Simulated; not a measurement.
# PdTe2: the cell at several levels of theory

One table from this session's results is given with a row withheld; the runs are named, their logs left out.

The runs shown are made with an electronic-structure code. PAW datasets, plane waves, zero pressure. Values at 0 K without nuclear motion; spin polarisation is off, and the phase may be a hypothetical one.

### The system as given

In-plane lattice: a = 4.195 Å, b = 4.195 Å, γ = 120.0°; thickness between the outer nuclei 3.41 Å. Around Pd lie 6 Te at 2.96 Å; around Te lie 3 Pd at 2.96 Å.

Structure file:

```
Pd Te
1.0
     4.19506    0.00000    0.00000
    -2.09753    3.63303    0.00000
     0.00000    0.00000   18.00000
Pd Te
1 2
Cartesian
  0.0000 0.0000 9.0000
  0.0000 2.4220 10.7046
  2.0975 1.2110 7.2954
```
Periodic in the plane only; c spans the vacuum.

The first run:

input.yaml

```yaml
crystal:
  lattice:
    - [4.1950634, 0.0, 0.0]
    - [-2.0975317, 3.6330314749, 0.0]
    - [0.0, 0.0, 18.0]
  atoms:
    - { symbol: Pd, position: [0.0, 0.0, 0.5] }
    - { symbol: Te, position: [0.3333333333, 0.6666666667, 0.5947007661] }
    - { symbol: Te, position: [0.6666666667, 0.3333333333, 0.4052992339] }
  periodic: [true, true, false]
kpoints:
  mp_grid: { grid: [6, 6, 1] }
hamiltonian:
  xc: pbe
scf:
  occupations: { method: fermi_dirac, width: 0.02 }
relax:
  f_tol: 0.005
  cell: {}
```

Steps of the session up to this table: Relaxing with PBE; Relaxing with r2SCAN; Relaxing with PBEsol; Relaxing with LDA; HSE06: cell and atoms.

One of the session's tables, all rows but one given; the rest of the session is left out.

It belongs to the step «The cells side by side». 

| level | a (Å) | area (Å²/atom) |
| --- | --- | --- |
| PBE | 4.035 | 4.700 |
| r2SCAN | ? | ? |
| PBEsol | 3.972 | 4.554 |
| LDA | 3.935 | 4.470 |
| HSE06 | 3.974 | 4.560 |

**Question.** Estimate the row for r2SCAN.

**Answer.** a (Å): 3.988; area (Å²/atom): 4.590. In the column «a (Å)» it lies between HSE06 (3.974) and PBE (4.035).

The area runs from LDA (least) to PBE (most), a spread of 5.1 %, or 2.5 % in length if all axes shared it alike.

To keep in mind: Warnings in the runs' records: band table not solved further, slab cell height set.

Wall times with 3 atoms in the input: PBEsol relaxation, 28 s; LDA relaxation, 43 s; r2SCAN relaxation, 49 s; PBE relaxation, 51 s; HSE06 relaxation, 4.6 min. They ran on one NVIDIA H100 GPU, with 2 threads of AMD EPYC 7R13 (Zen 3). This isn't a like-for-like benchmark. The hosts were shared, and the program was a development build.
